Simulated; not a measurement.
Computed with DFT PBE, scalar-relativistic, plane waves, PAW. Settings: cutoff 420 eV, Γ-centred meshes spaced at most about 0.3 Å⁻¹, and about 0.25 Å⁻¹ or finer for metals (2π included), Gaussian smearing. No spin polarisation.

Temperature and zero-point effects are left out.

Two forms of Ti2TeAs4 were relaxed alike.

A.

```yaml
crystal:
  lattice:
    - [3.66570, 0.00000, 0.00000]
    - [0.00000, 3.66570, 0.00000]
    - [0.00000, 0.00000, 10.44465]
  atoms:
    - { symbol: Ti, position: [0.50000, 0.00000, 0.30769] }
    - { symbol: Ti, position: [0.00000, 0.50000, 0.69231] }
    - { symbol: Te, position: [0.50000, 0.50000, 0.00000] }
    - { symbol: As, position: [0.50000, 0.50000, 0.50000] }
    - { symbol: As, position: [0.00000, 0.00000, 0.50000] }
    - { symbol: As, position: [0.50000, 0.00000, 0.77868] }
    - { symbol: As, position: [0.00000, 0.50000, 0.22132] }
```

B.

```yaml
crystal:
  lattice:
    - [6.74605, -1.82523, 0.00000]
    - [6.74605, 1.82523, 0.00000]
    - [-3.15703, 0.00000, 6.57380]
  atoms:
    - { symbol: Ti, position: [0.23515, 0.23515, 0.18423] }
    - { symbol: Ti, position: [0.76485, 0.76485, 0.81577] }
    - { symbol: Te, position: [0.00000, 0.00000, 0.00000] }
    - { symbol: As, position: [0.87092, 0.87092, 0.21617] }
    - { symbol: As, position: [0.32349, 0.32349, 0.58895] }
    - { symbol: As, position: [0.12908, 0.12908, 0.78383] }
    - { symbol: As, position: [0.67651, 0.67651, 0.41106] }
```

Question: Which form is favoured at zero pressure, and by what margin per atom?

Answer: They are level within the accuracy (6 meV/atom apart, with A the lower in these runs). A has space group P-4m2 (No. 115), 20.0 Å³/atom and no gap on its mesh; B has space group C2/m (No. 12), 23.1 Å³/atom and no gap. The shortest distance is 2.59 Å (As–As) in A and 2.52 Å (Ti–As) in B. A holds As–As nets (shortest 2.59 Å); B holds As–As chains (shortest 2.59 Å). In A, Ti has 8 As at 2.72–2.74 Å, 4 Ti at 3.67 Å and 2 Te at 3.70 Å; around Te lie 4 As at 2.95 Å, 4 Te at 3.67 Å and 4 Ti at 3.70 Å; As on a site of symmetry -4m2 has 4 As at 2.59 Å and 4 Ti at 2.72 Å; 2 more sites not described. In B, around Ti lie 6 As at 2.52–2.80 Å and 1 Te at 2.86 Å; Te is surrounded by 2 As at 2.81 Å, 2 Ti at 2.86 Å, 4 As at 3.44 Å and 2 Te at 3.65 Å; As on its first site is surrounded by 3 Ti at 2.52–2.64 Å and 1 Te at 2.81 Å; 1 more site not described. Both come from invented guesses.

The k mesh leaves some 4 meV/atom of noise in the energy of each metallic cell. Spin–orbit coupling, which can matter for Te, is left out. Cells relaxed within their symmetry can be saddle points.
